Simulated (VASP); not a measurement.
# GaAs in VASP: work function with PBE+D3(BJ)

Aim: the work function of GaAs with PBE+D3(BJ).

Program: VASP 6.6.1. These are calculated values, not measurements. Logs are shortened: lines on timing, memory, paths and dates and some standing lists are left out, and cuts for length are marked.

### 1 The slab as given

The cell holds a slab with vacuum, 12 atoms: a = 4.017 Å, b = 5.680 Å, c = 30.485 Å, α = 90.00°, β = 90.00°, γ = 90.00°.

The cell was built by a generator and needn't be a form met in nature.

### 2 Work function, PBE+D3(BJ)

File INCAR:

```
SYSTEM = GaAs
  PREC = Accurate
  ENCUT = 520
  EDIFF = 1E-6
  ISMEAR = 0
  SIGMA = 0.05
  LREAL = .FALSE.
  LASPH = .TRUE.
  NELM = 80
  ALGO = Fast
  ISIF = 2
  LWAVE = .FALSE.
  LCHARG = .TRUE.
  LDIPOL = .TRUE.
  IDIPOL = 3
  DIPOL = 0.5 0.5 0.500
  GGA = PE
  IVDW = 12
  LVHAR = .TRUE.
  LVACPOTAV = .TRUE.
  KPAR = 4
```

File KPOINTS:

```
Automatic mesh
0
G
  8 6 1
  0 0 0
```

File POSCAR:

```
GaAs                                    
1.0
    4.0165078900      0.0000000000      0.0000000000
    0.0000000000      5.6802000000      0.0000000000
    0.0000000000      0.0000000000     30.4849133200
  Ga              As            
     6     6
Direct
     0.0000000000000000    0.0550070075659437    0.3493198914532074
     0.5000000000000000    0.4783360358327039    0.3973591294443150
     0.0000000000000000    0.9835483007196593    0.4685549412238221
     0.5000000000000000    0.4835483007196591    0.5314450587761776
     0.0000000000000000    0.9783360358327038    0.6026408705556850
     0.5000000000000000    0.5550070075659437    0.6506801085467925
     0.5000000000000000    0.2665461905198717    0.3257668822360420
     0.0000000000000000    0.7309532687563811    0.4019781618372436
     0.5000000000000000    0.2356091966054402    0.4653860014670353
     0.0000000000000000    0.7356091966054402    0.5346139985329645
     0.5000000000000000    0.2309532687563811    0.5980218381627564
     0.0000000000000000    0.7665461905198719    0.6742331177639581
```

Potentials or basis: VASP PAW PBE potentials, release 64 (Ga_d, As).

Launch:

```bash
cat potpaw_PBE.64/Ga_d/POTCAR potpaw_PBE.64/As/POTCAR > POTCAR
mpirun -np 4 vasp_std > vasp.out
```

OUTCAR:

```text
SYSTEM = GaAs
   PREC = Accurate
   ENCUT = 520
   EDIFF = 1E-6
   ISMEAR = 0
   LREAL = .FALSE.
   LASPH = .TRUE.
   NELM = 80
   ISIF = 2
   GGA = PE
   IVDW = 12
 IVDW          = 12

 ion  position               nearest neighbor table
   1  0.000  0.055  0.349-   8 2.44   7 2.45   7 2.45
   2  0.500  0.478  0.397-   8 2.47   8 2.47   9 2.49   7 2.49
   3  0.000  0.984  0.469-  10 2.46   9 2.47   9 2.47   8 2.49
   4  0.500  0.484  0.531-   9 2.46  10 2.47  10 2.47  11 2.49
   5  0.000  0.978  0.603-  11 2.47  11 2.47  10 2.49  12 2.49
   6  0.500  0.555  0.651-  11 2.44  12 2.45  12 2.45
   7  0.500  0.267  0.326-   1 2.45   1 2.45   2 2.49
   8  0.000  0.731  0.402-   1 2.44   2 2.47   2 2.47   3 2.49
   9  0.500  0.236  0.465-   4 2.46   3 2.47   3 2.47   2 2.49
  10  0.000  0.736  0.535-   3 2.46   4 2.47   4 2.47   5 2.49
  11  0.500  0.231  0.598-   6 2.44   5 2.47   5 2.47   4 2.49
  12  0.000  0.767  0.674-   6 2.45   6 2.45   5 2.49

  LATTYP: Found a simple orthorhombic cell.
 ALAT       =     4.0165078900
 B/A-ratio  =     1.4142135794
 C/A-ratio  =     7.5899050008

  Lattice vectors:

 A1 = (   4.0165078900,   0.0000000000,   0.0000000000)
 A2 = (   0.0000000000,   5.6802000000,   0.0000000000)
 A3 = (   0.0000000000,   0.0000000000,  30.4849133200)

Analysis of symmetry for initial positions (statically):
=====================================================================
 Subroutine PRICEL returns:
 Original cell was already a primitive cell.

 Routine SETGRP: Setting up the symmetry group for a
 simple orthorhombic supercell.

 Subroutine GETGRP returns: Found  4 space group operations
 (whereof  2 operations were pure point group operations)
 out of a pool of  8 trial point group operations.

The static configuration has the point symmetry C_1h.
 The point group associated with its full space group is C_2v.

Analysis of symmetry for dynamics (positions and initial velocities):
=====================================================================
 Subroutine PRICEL returns:
 Original cell was already a primitive cell.

 Routine SETGRP: Setting up the symmetry group for a
 simple orthorhombic supercell.

 Subroutine GETGRP returns: Found  4 space group operations
 (whereof  2 operations were pure point group operations)
 out of a pool of  8 trial point group operations.

The dynamic configuration has the point symmetry C_1h.
 The point group associated with its full space group is C_2v.

 Subroutine INISYM returns: Found  4 space group operations
 (whereof  2 operations are pure point group operations),
 and found     1 'primitive' translations

----------------------------------------------------------------------------------------

                                     Primitive cell

  volume of cell :     695.5001

  direct lattice vectors                    reciprocal lattice vectors
     4.016507890  0.000000000  0.000000000     0.248972497  0.000000000  0.000000000
     0.000000000  5.680200000  0.000000000     0.000000000  0.176050139  0.000000000
     0.000000000  0.000000000 30.484913320     0.000000000  0.000000000  0.032803111

  length of vectors
     4.016507890  5.680200000 30.484913320     0.248972497  0.176050139  0.032803111

  position of ions in fractional coordinates (direct lattice)
     0.000000000  0.055007008  0.349319891
     0.500000000  0.478336036  0.397359129
     0.000000000  0.983548301  0.468554941
     0.500000000  0.483548301  0.531445059
     0.000000000  0.978336036  0.602640871
     0.500000000  0.555007008  0.650680109
     0.500000000  0.266546191  0.325766882
     0.000000000  0.730953269  0.401978162
     0.500000000  0.235609197  0.465386001
     0.000000000  0.735609197  0.534613999
     0.500000000  0.230953269  0.598021838
     0.000000000  0.766546191  0.674233118

  ion indices of the primitive-cell ions
   primitive index   ion index
                 1           1
                 2           2
                 3           3
                 4           4
                 5           5
                 6           6
                 7           7
                 8           8
                 9           9
                10          10
                11          11
                12          12

----------------------------------------------------------------------------------------

 KPOINTS: Automatic mesh

Automatic generation of k-mesh.
 Grid dimensions read from file:
 generate k-points for:    8    6    1

 Generating k-lattice:

  Cartesian coordinates                     Fractional coordinates (reciprocal lattice)
     0.031121562  0.000000000  0.000000000     0.125000000  0.000000000  0.000000000
     0.000000000  0.029341690  0.000000000     0.000000000  0.166666667  0.000000000
     0.000000000  0.000000000  0.032803111     0.000000000  0.000000000  1.000000000

  Length of vectors
     0.031121562  0.029341690  0.032803111

  Shift w.r.t. Gamma in fractional coordinates (k-lattice)
     0.000000000  0.000000000  0.000000000

 Subroutine IBZKPT returns following result:
 ===========================================

 Found     20 irreducible k-points:

 Following reciprocal coordinates:
            Coordinates               Weight
  0.000000  0.000000  0.000000      1.000000
  0.125000  0.000000  0.000000      2.000000
  0.250000  0.000000  0.000000      2.000000
  0.375000  0.000000  0.000000      2.000000
  0.500000  0.000000  0.000000      1.000000
  0.000000  0.166667  0.000000      2.000000
[... 12 lines left out ...]
  0.375000  0.500000  0.000000      2.000000
  0.500000  0.500000  0.000000      1.000000
   k-points           NKPTS =     20   k-points in BZ     NKDIM =     20   number of bands    NBANDS=     64
   number of dos      NEDOS =    301   number of ions     NIONS =     12
   total plane-waves  NPLWV = 302400
   dimension x,y,z NGX =    30 NGY =   42 NGZ =  240
   dimension x,y,z NGXF=    60 NGYF=   84 NGZF=  480
   ions per type =               6   6
   NGX,Y,Z   is equivalent  to a cutoff of  12.42, 12.29, 13.09 a.u.
   NGXF,Y,Z  is equivalent  to a cutoff of  24.83, 24.58, 26.18 a.u.
 SYSTEM =  GaAs
   PREC   = accura    normal or accurate (medium, high low for compatibility)
   ISTART =      0    job   : 0-new  1-cont  2-samecut
   ICHARG =      2    charge: 1-file 2-atom 10-const
   ISPIN  =      1    spin polarized calculation?
   LNONCOLLINEAR =      F non collinear calculations
   LSORBIT =      F    spin-orbit coupling
   LASPH  =      T    aspherical Exc in radial PAW
   ENCUT  =  520.0 eV  38.22 Ry    6.18 a.u.   7.47 10.56 56.68*2*pi/ulx,y,z
   NELM   =     80;   NELMIN=  2; NELMDL= -5     # of ELM steps
   EDIFF  = 0.1E-05   stopping-criterion for ELM
   LREAL  =      F    real-space projection
   EDIFFG = 0.1E-04   stopping-criterion for IOM
   NSW    =      0    number of steps for IOM
   IBRION =     -1    ionic relax: 0-MD 1-quasi-New 2-CG
   NFREE  =      0    steps in history (QN), initial steepest desc. (CG)
   ISIF   =      2    stress and relaxation
   ISYM   =      2    0-nonsym 1-usesym 2-fastsym
   POTIM  = 0.5000    time-step for ionic-motion
   TEBEG  =    0.0;   TEEND  =   0.0 temperature during run
   PSTRESS=    0.0 pullay stress
   NELECT =     108.0000    total number of electrons
   NUPDOWN=      -1.0000    fix difference up-down
   EMIN   =  10.00;   EMAX   =-10.00  energy-range for DOS
   EFERMI =   0.00;   METHOD = LEGACY
   ISMEAR =     0;   SIGMA  =   0.05  broadening in eV -4-tet -1-fermi 0-gaus
   EFERMI_NEDOS =   21; number of points for ismear=-14 and -15
   IALGO  =     68    algorithm
   IMIX   =      4    mixing-type and parameters
     AMIX     =   0.40;   BMIX     =  1.00
     AMIX_MAG =   1.60;   BMIX_MAG =  1.00
  volume/ion in A,a.u.               =      57.96       391.12
  Fermi-wavevector in a.u.,A,eV,Ry     =   0.879934  1.662835 10.534783  0.774285
  Thomas-Fermi vector in A             =   2.000226
   LORBIT       =      0    0 simple, 1 ext, 2 COOP (PROOUT), +10 PAW based schemes
   GGA     = PE    functional components
   LHFCALC =     F    Hartree Fock is set to
   AEXX    =    0.0000 exact exchange contribution
   IVDW    =    12    specifies the selected vdW correction
   LEPSILON=     F    determine dielectric tensor
   LRPA    =     F    only Hartree local field effects (RPA)
 non-spin polarized calculation
 RMM-DIIS sequential band-by-band and
 Gauss-broadening in eV      SIGMA  =   0.05
  energy-cutoff  :      520.00
  volume of cell :      695.50
 maximum number of plane-waves:     18787
 NGX is ok and might be reduce to    30
   NGX = 15   NGY = 21   NGZ =113

 dipolmoment           0.000000      0.000000     -0.000000 electrons x Angstroem

 number of electron     108.0000017 magnetization

 dipolmoment           0.000000      0.000000      0.000000 electrons x Angstroem

 Free energy of the ion-electron system (eV)
  ---------------------------------------------------
  ext. energy  EPLUGINS =         0.00000000
  ---------------------------------------------------
  free energy    TOTEN  =       -47.99822523 eV

  energy without entropy =      -47.99822523  energy(sigma->0) =      -47.99822523

 E-fermi :  -1.2228     XC(G=0):  -4.2696

 val. band max:       -1.4444928946   @ k =   0.0000   0.0000   0.0000
 cond. band min:      -0.5099194685   @ k =   0.5000   0.0000   0.0000
 fundamental gap:      0.9345734261
 Fermi energy:        -1.2228155332

 k-point     1 :       0.0000    0.0000    0.0000
  band No.  band energies     occupation
      1     -16.4029      2.00000
      2     -16.4027      2.00000
      3     -16.3212      2.00000
      4     -16.3197      2.00000
      5     -16.2846      2.00000
      6     -16.2784      2.00000
[... 1329 lines left out ...]
     63       2.8416      0.00000
     64       2.8939      0.00000

------------------------ aborting loop because EDIFF is reached ----------------------------------------

 Edisp (eV)   -3.06791

 E8    (eV) :    -1.4036

  FORCE on cell =-STRESS in cart. coord.  units (eV):
  Direction    XX          YY          ZZ          XY          YZ          ZX
  --------------------------------------------------------------------------------------
  -------------------------------------------------------------------------------------
  Total      -2.04521    -1.42272    -0.31940     0.00000     0.00000     0.00000
  in kB      -4.71142    -3.27742    -0.73579     0.00000     0.00000     0.00000
  external pressure =       -2.91 kB  Pullay stress =        0.00 kB

 VOLUME and BASIS-vectors are now :
 -----------------------------------------------------------------------------
  energy-cutoff  :      520.00
  volume of cell :      695.50
      direct lattice vectors                 reciprocal lattice vectors
     4.016507890  0.000000000  0.000000000     0.248972497  0.000000000  0.000000000
     0.000000000  5.680200000  0.000000000     0.000000000  0.176050139  0.000000000
     0.000000000  0.000000000 30.484913320     0.000000000  0.000000000  0.032803111

 POSITION                                       TOTAL-FORCE (eV/Angst)
 -----------------------------------------------------------------------------------
      0.00000      0.31245     10.64899         0.000000      0.001362      0.014029
      2.00825      2.71704     12.11346         0.000000      0.005962     -0.005863
      0.00000      5.58675     14.28386         0.000000      0.000354     -0.002716
      2.00825      2.74665     16.20106         0.000000      0.000354      0.002716
      0.00000      5.55714     18.37145         0.000000      0.005962      0.005863
      2.00825      3.15255     19.83593         0.000000      0.001362     -0.014029
      2.00825      1.51404      9.93098         0.000000     -0.009621      0.015876
      0.00000      4.15196     12.25427         0.000000      0.004023      0.008349
      2.00825      1.33831     14.18725         0.000000     -0.002080      0.007236
      0.00000      4.17841     16.29766         0.000000     -0.002080     -0.007236
      2.00825      1.31186     18.23064         0.000000      0.004023     -0.008349
      0.00000      4.35414     20.55394         0.000000     -0.009621     -0.015876
 -----------------------------------------------------------------------------------
    total drift:                                0.000000      0.001759     -0.000012

  FREE ENERGIE OF THE ION-ELECTRON SYSTEM (eV)
  ---------------------------------------------------
  free  energy   TOTEN  =       -51.0661355305 eV

  energy  without entropy=      -51.0661355305  energy(sigma->0) =      -51.06613553

 vacuum level on the upper side and lower side of the slab         3.422         3.422
```

Wall time 14 min (4 MPI ranks of Intel Xeon Platinum 8488C (Sapphire Rapids), shared host); peak memory 1.1 GiB.

Results:

| Property | Result |
| --- | --- |
| Free energy | -51.0661 eV |
| Largest force | 0.019 eV/Å |
| Band gap on the k mesh | 0.93 eV, indirect (least direct gap 0.97 eV) |
| Dispersion energy per atom | -0.256 eV |
| Ionisation potential of the upper face | 4.87 eV |

Forces on the atoms (eV/Å):
```
Ga   0.000  0.001  0.014
Ga   0.000  0.006 -0.006
Ga   0.000  0.000 -0.003
Ga   0.000  0.000  0.003
Ga   0.000  0.006  0.006
Ga   0.000  0.001 -0.014
As   0.000 -0.010  0.016
As   0.000  0.004  0.008
As   0.000 -0.002  0.007
As   0.000 -0.002 -0.007
As   0.000  0.004 -0.008
As   0.000 -0.010 -0.016
```

A hybrid or GW would open this gap; PBE tends to underestimate it.
